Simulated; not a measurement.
**GdMg3 in the AuCu3-type structure**

Level of theory: DFT, PBE+U (U_eff = 6 eV on Gd 4f), scalar-relativistic, collinear spin; plane waves to 420 eV with PAW datasets, 6×6×3 k-mesh, Gaussian smearing of 0.05 eV; PAW files: the program's generated set soft_2.

```xyz
8
Lattice="4.6971 0.0000 4.6971 0.0000 4.6971 4.6971 0.0000 0.0000 9.3941" Properties=species:S:1:pos:R:3 pbc="T T T"
Gd    0.0000    0.0000    0.0000
Mg    0.0000    2.3485    2.3485
Mg    2.3485    2.3485    9.3941
Mg    2.3485    0.0000    2.3485
Gd    0.0000    0.0000    4.6971
Mg    0.0000    2.3485    7.0456
Mg    2.3485    2.3485    4.6971
Mg    2.3485    0.0000    7.0456
```

This is a trial structure; measured cells of the compound in the Crystallography Open Database are in space group Fm-3m.

Magnetic state: antiferromagnetic, site spin moments Gd 7.54, -7.54 μB.

The cell above was scaled in volume, its shape and atoms being fixed by the lattice's symmetry. Energies are counted from the cell above.

Cell and atoms are those of this level's equilibrium.

| V (Å³/atom) | ΔE (meV/atom) | P (GPa) | largest moment (μB) |
| --- | --- | --- | --- |
| 24.48 | 10.3 | 2.4 | 7.53 |
| 24.87 | 5.3 | 1.7 | 7.53 |
| 25.39 | 1.3 | 0.8 | 7.53 |
| 25.91 | 0.0 | 0.0 | 7.54 |
| 26.43 | 1.2 | -0.8 | 7.54 |
| 26.94 | 4.8 | -1.4 | 7.55 |
| 27.72 | 13.9 | -2.3 | 7.56 |
| 28.50 | ? | ? | ? |

Problem. Fill in the withheld row.

Solution. ΔE (meV/atom): 27.0, P (GPa): -3.1, largest moment (μB): 7.56.

Problem. What do the points give for the equilibrium volume, the bulk modulus and its pressure derivative (third-order Birch–Murnaghan)?

Solution. V0 = 25.90 Å³/atom, B0 = 39 GPa, B0′ = 3.7.

B0·V0 = 38.8 GPa × 25.90 Å³ = 6.27 eV/atom sets the scale: near the minimum ΔE ≈ ½ B0 V0 x², with x = V/V0 − 1, and a pressure of 0.4 GPa squeezes the volume by about 1 %. At the ends of the curve: x = −5.5 % predicts 9.4 meV/atom and the run gives 10.3; x = +10.0 % predicts 31.4 meV/atom and the run gives 27.0. The curve is steeper than the parabola on the compressed side and flatter on the expanded side: the bulk modulus rises with pressure.

No spin–orbit coupling, a notable omission for heavy elements. The run wasn't fully tested for a lower electronic state. Site moments are of spin, integrated over atomic spheres. The run is a metal.

Cost: 8 of the runs behind this (inputs of 8 atoms) needed 11 s to 3.5 min of wall time each (median 12 s), on 2 threads of Arm Neoverse V2. Launch command: `dft run input.yaml --threads 2 --pin off --max-ram 2662MiB --backend cpu --events-out ev --progress --plain --runs-dir out`. The hosts were shared with other jobs. The program was a development build.
